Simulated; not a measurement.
## Stability checks on a candidate for Ca2P

The cell was found from a structure generator's guess, not taken from experiment.

The calculation used an electronic-structure code, DFT PBE, scalar-relativistic, plane waves, PAW. The final run on the 6-atom cell used 420 eV, a Γ-centred 10×6×6 mesh, 0.01 eV smearing and no spin polarisation.

```
Ca P
1.0
     3.99067    0.00000    0.00000
     0.00000    6.47752    3.47579
     0.00000   -6.47752    3.47579
Ca P
4 2
Direct
  0.00000 0.53429 0.03410
  0.00000 0.44797 0.44797
  0.00000 0.03410 0.53429
  0.50000 0.88436 0.88436
  0.50000 0.70301 0.39542
  0.50000 0.39542 0.70301
```

Formation energies are uncorrected and refer to the elements' standard structures at the same level. The references include black phosphorus.

Q: These tests were run: energy against the elements; phonons on a 2×1×1 q mesh; elastic tensor. What do they show?

A:

```
                       test                                                                                    result
energy against the elements                                                                            −0.877 eV/atom
  phonons on a 2×1×1 q mesh  no imaginary mode on the mesh, but the interpolation dips to 10i cm⁻¹ between its points
             elastic tensor                                                                   least eigenvalue 12 GPa
```

It fails none of these tests outright. Whether a mixture of other phases lies lower isn't tested here. Undecided within the accuracy: phonons on a 2×1×1 q mesh.

The reference form of P is held partly by dispersion forces, which this level lacks. The run for the phonons used a 10×6×6 k mesh. The run for the elastic tensor used a 10×6×6 k mesh.

Wall-clock times, where recorded: PBE single point (6 atoms), 2 s; PBE cell relaxation (6 atoms), 34 s; PBE phonon run, 5.3 min; PBE elastic-constant run (6 atoms), 13 min. They ran on 4 threads of Arm Neoverse V2. Launch command: `dft run input.yaml --threads 4 --pin off --max-ram 8192MiB --backend cpu --events-out ev --progress --plain --runs-dir out`. The times give a sense of scale, and aren't a controlled comparison. The hosts were shared with other jobs. The program was a development build.
